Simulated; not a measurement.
## Be2Re: stable or not

The cell was found from a structure generator's guess, not taken from experiment.

Level of theory: DFT PBE, scalar-relativistic, plane waves, PAW. Plane waves to 420 eV, a 10×10×10 mesh through Γ for the 6-atom cell and 0.10 eV Gaussian smearing; no spin polarisation.

```cif
data_structure
_symmetry_space_group_name_H-M 'Fd-3m:1'
_symmetry_Int_Tables_number 227
_cell_length_a 6.1833
_cell_length_b 6.1833
_cell_length_c 6.1833
_cell_angle_alpha 90.000
_cell_angle_beta 90.000
_cell_angle_gamma 90.000
_cell_volume 236.40
loop_
_atom_site_label
_atom_site_type_symbol
_atom_site_symmetry_multiplicity
_atom_site_Wyckoff_symbol
_atom_site_fract_x
_atom_site_fract_y
_atom_site_fract_z
_atom_site_occupancy
Be1 Be 16 d 0.12500 0.62500 0.12500 1
Re1 Re 8 a 0.50000 0.00000 0.50000 1
```

Formation energies are uncorrected and refer to the elements' standard structures at the same level.

Task: These tests were run: energy against the elements; random kick, then relaxation without symmetry; phonons at Γ; elastic tensor. What do they show?

Result:

| test | result |
| --- | --- |
| energy against the elements | −0.36 eV/atom |
| random kick, then relaxation without symmetry | returns |
| phonons at Γ | lowest optical mode 170 cm⁻¹ |
| elastic tensor | least eigenvalue 163 GPa |

It fails none of these tests. Whether a mixture of other phases lies lower isn't tested here. Phonons away from Γ weren't computed.

These runs have no spin–orbit coupling, which can matter for Re. The kick test ran on a coarse mesh. The run for the phonons used a 10×10×10 k mesh and Fermi–Dirac smearing of 0.15 eV. The run for the elastic tensor used a 10×10×10 k mesh and Fermi–Dirac smearing of 0.15 eV.

Wall time of the runs, where recorded: PBE single point (2 runs, 6 atoms), 1 to 4.2 s each; PBE cell relaxation (3 runs, 6 atoms), 3.9 to 12 s each; PBE elastic-constant run (6 atoms), 88 s; PBE phonon run, 99 s. They ran on one thread of Arm Neoverse V2. Launch command: `dft run input.yaml --threads 1 --pin off --max-ram 2048MiB --backend cpu --events-out ev --progress --plain --runs-dir out`. The times give a sense of scale, and aren't a controlled comparison. The hosts were shared, and the program was a development build.
